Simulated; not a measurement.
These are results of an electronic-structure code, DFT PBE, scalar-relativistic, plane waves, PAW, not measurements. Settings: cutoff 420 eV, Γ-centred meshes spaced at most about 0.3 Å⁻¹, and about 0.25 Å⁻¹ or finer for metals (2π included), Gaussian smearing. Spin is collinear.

Each guess is relaxed in cell and atoms at zero pressure, on a coarse mesh first where it starts far from rest and then on a converged one. The steps can't lower the symmetry of the start, but it can rise. Energies are static (0 K, no zero-point motion).

Two unrelaxed guesses for Sr2NbO2:

A.

```
CELL_PARAMETERS angstrom
4.29160 0.00000 0.00000
-2.14580 3.71663 0.00000
0.00000 0.00000 6.86635
ATOMIC_POSITIONS crystal
Sr 0.33333 0.66667 0.64180
Sr 0.66667 0.33333 0.35820
Nb 0.00000 0.00000 0.00000
O 0.33333 0.66667 0.26430
O 0.66667 0.33333 0.73570
```

B.

```
CELL_PARAMETERS angstrom
3.58740 0.00000 0.00000
-1.79370 3.10678 0.00000
0.00000 0.00000 9.63862
ATOMIC_POSITIONS crystal
Sr 0.66667 0.33333 0.21548
Sr 0.33333 0.66667 0.78452
Nb 0.00000 0.00000 0.50000
O 0.66667 0.33333 0.66074
O 0.33333 0.66667 0.33926
```

Question: Which guess leads to the lower structure, and by how much?

Answer: B ends lower, by 0.47 eV/atom. A: P-3m1 at 21.9 Å³/atom → P-3m1 at 26.5 Å³/atom; B: P-3m1 at 21.5 Å³/atom → P-3m1 at 19.9 Å³/atom. Counting O atoms around Nb and Sr (those within 1.25 times the shortest such distance or 1.15 times the sum of covalent radii, 1.27 where that leaves under three; the shortest distance is added where it exceeds 1.18 times the sum of covalent radii), the end of A has Sr 4, Nb 6 from 4.3 Å and the end of B has Sr 3, Nb 6. End of A. Conventional cell: a = 4.027 Å, c = 9.449 Å. Sr has 3 O at 2.34 Å, 1 O at 2.52 Å, 3 Sr at 3.61 Å, 6 Sr at 4.03 Å and 3 Nb at 4.07 Å; Nb is surrounded by 6 Nb at 4.03 Å, 6 Sr at 4.07 Å and 6 O at 4.27 Å; around O lie 3 Sr at 2.34 Å, 1 Sr at 2.52 Å, 3 O at 3.26 Å, 6 O at 4.03 Å and 3 Nb at 4.27 Å. End of B. Conventional cell: a = 3.616 Å, c = 8.770 Å. Sr is surrounded by 3 O at 2.59 Å and 3 Nb at 3.26 Å; around Nb lie 6 O at 2.30 Å and 6 Sr at 3.26 Å; O is surrounded by 3 Nb at 2.30 Å, 3 Sr at 2.59 Å and 3 O at 2.86 Å.

Ends held by symmetry can be saddle points. Neither end is the lowest form computed: that has space group Cmmm (No. 65) and lies 0.35 eV/atom below the better end. The magnetic state reached may not be the lowest. Some structure types and database cells were kept out of the candidates from the start, so a known form may be missing.
